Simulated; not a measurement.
Method: DFT PBE, scalar-relativistic, plane waves, PAW. All cells share a 420 eV cutoff and Γ-centred k meshes spaced at most about 0.3 Å⁻¹ (2π included). No spin polarisation.

These are static total energies at zero pressure.

Two relaxed structures of Sn2PbS3:

A. Space group Cmcm (No. 63), orthorhombic, a = 4.145 Å, b = 11.952 Å, c = 12.516 Å. Sn is surrounded by 1 S at 2.59 Å and 4 S at 2.92–2.94 Å; around Pb lie 1 S at 2.73 Å and 4 S at 2.99 Å; S on a site of symmetry m2m has 1 Pb at 2.73 Å and 4 Sn at 2.94 Å; S on a site of symmetry m is surrounded by 1 Sn at 2.59 Å, 2 Sn at 2.92 Å and 2 Pb at 2.99 Å.

B. Space group P1 (No. 1), triclinic, a = 5.971 Å, b = 6.097 Å, c = 9.351 Å, α = 89.5°, β = 72.9°, γ = 89.9°. Around Sn on its first site lie 3 S at 2.66–2.76 Å, 2 S at 3.15–3.23 Å and 1 S at 3.46 Å; around Sn on its second site lie 3 S at 2.67–2.77 Å, 2 S at 3.16–3.22 Å and 1 S at 3.46 Å; Sn on its third site has 3 S at 2.64–2.81 Å and 2 S at 3.23–3.27 Å; around Pb on its first site lie 6 S at 2.89–3.22 Å; S on its first site has 2 Sn at 2.64–2.72 Å, 1 Pb at 2.89 Å and 2 Sn at 3.15–3.27 Å; 7 more sites not described.

Task: Which is lower in energy, and by how much?

Result: They are level within the accuracy (under 1 meV/atom apart). A has space group Cmcm (No. 63), 25.8 Å³/atom and a gap of 0.46 eV on its mesh; B has Sn and Pb ordered on rock salt sites, space group P1 (No. 1), 27.1 Å³/atom and a gap of 0.81 eV. Counting S atoms around Pb and Sn (those within 1.25 times the shortest such distance or 1.15 times the sum of covalent radii, 1.27 where that leaves under three; a plus sign parts nearer from farther groups), A has Sn 1+4, Pb 1+4 and B has Sn 3+2, Pb 6. Origin: A, invented; B, invented, then shaken at random and relaxed again.

Weakly bound directions are ill-defined at this level, which has no dispersion term (Cmcm), and this can change margins and order among such cells. Spin–orbit coupling, which can matter for Pb, is left out. Kohn–Sham gaps at this level usually fall short of measured ones. The missing spin–orbit coupling can work the other way here. Cells relaxed within their symmetry can be saddle points.
